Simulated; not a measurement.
**Quadrupolar parameters in Ba3V2O8**

The cell is a COD entry, its atoms then relaxed with PBE in this cell.

```
Ba V O
1.0
     2.89534    1.67162    7.10700
    -2.89534    1.67162    7.10700
     0.00000   -3.34325    7.10700
Ba V O
3 2 8
Cartesian
  0.0000 0.0000 0.0000
  0.0000 0.0000 4.3764
  0.0000 0.0000 16.9446
  0.0000 0.0000 8.6791
  0.0000 0.0000 12.6419
  0.0000 0.0000 6.9728
  0.0000 0.0000 14.3482
  1.4061 -0.8118 12.0606
  0.0000 1.6236 12.0606
  -1.4061 -0.8118 12.0606
  -1.4061 0.8118 9.2604
  1.4061 0.8118 9.2604
  0.0000 -1.6236 9.2604
```

Atom numbers follow the list; atoms alike are taken as one site, whose name carries the number of the first.

Method: Kohn–Sham DFT, r2SCAN, plane waves and PAW, scalar-relativistic, 500 eV cutoff, Γ-centred 4×4×4 k-points, Fermi–Dirac smearing 0.02 eV.

Conventions: |V_zz| ≥ |V_yy| ≥ |V_xx|, η = (V_xx − V_yy)/V_zz, C_Q = eQV_zz/h. Directions are in the Cartesian axes of the cell vectors above, for the atom listed; none is given where the gradient is under 0.02 or η is above 0.95.

```json
{"site": "Ba1", "first atom": "1", "first shell": "6 O at 2.76 Å", "V_zz (10²¹ V/m²)": "-20.9", "η": "0.00", "direction of V_zz (x, y, z)": "0.00 0.00 1.00"}
{"site": "Ba2", "first atom": "2", "first shell": "10 O at 2.60–2.95 Å", "V_zz (10²¹ V/m²)": "-10.68", "η": "0.00", "direction of V_zz (x, y, z)": "0.00 0.00 1.00"}
{"site": "V", "first atom": "4", "first shell": "4 O at 1.71–1.72 Å", "V_zz (10²¹ V/m²)": "-0.85", "η": "0.00", "direction of V_zz (x, y, z)": "0.00 0.00 1.00"}
{"site": "O6", "first atom": "6", "first shell": "1 V at 1.71 Å; also 4 Ba at 2.60–3.35 Å", "V_zz (10²¹ V/m²)": "0.75", "η": "0.00", "direction of V_zz (x, y, z)": "0.00 0.00 1.00"}
{"site": "O8", "first atom": "8", "first shell": "1 V at 1.72 Å; also 4 Ba at 2.76–2.95 Å", "V_zz (10²¹ V/m²)": "-1.89", "η": "0.37", "direction of V_zz (x, y, z)": "0.43 -0.25 0.87"}
```

An axis of threefold or higher order runs through Ba1, Ba2, V and O6, so V_zz lies along it and η is zero.

The largest force is 0.4 eV/Å, so the atoms aren't at the calculated equilibrium and relaxing them would move these values. Without spin–orbit coupling (the program notes it for Ba) the gradients can shift by some per cent, and by up to a factor of two, as the program warns.

Time and hardware: a run of the calculation behind this (13 atoms in its input) took 35 s on one thread of Intel Xeon Platinum 8488C (Sapphire Rapids). Launch command: `dft run input.yaml --threads 1 --pin off --max-ram 2560MiB --backend cpu --events-out ev --progress --plain --runs-dir out`. The host was shared with other jobs. The program was a development build.
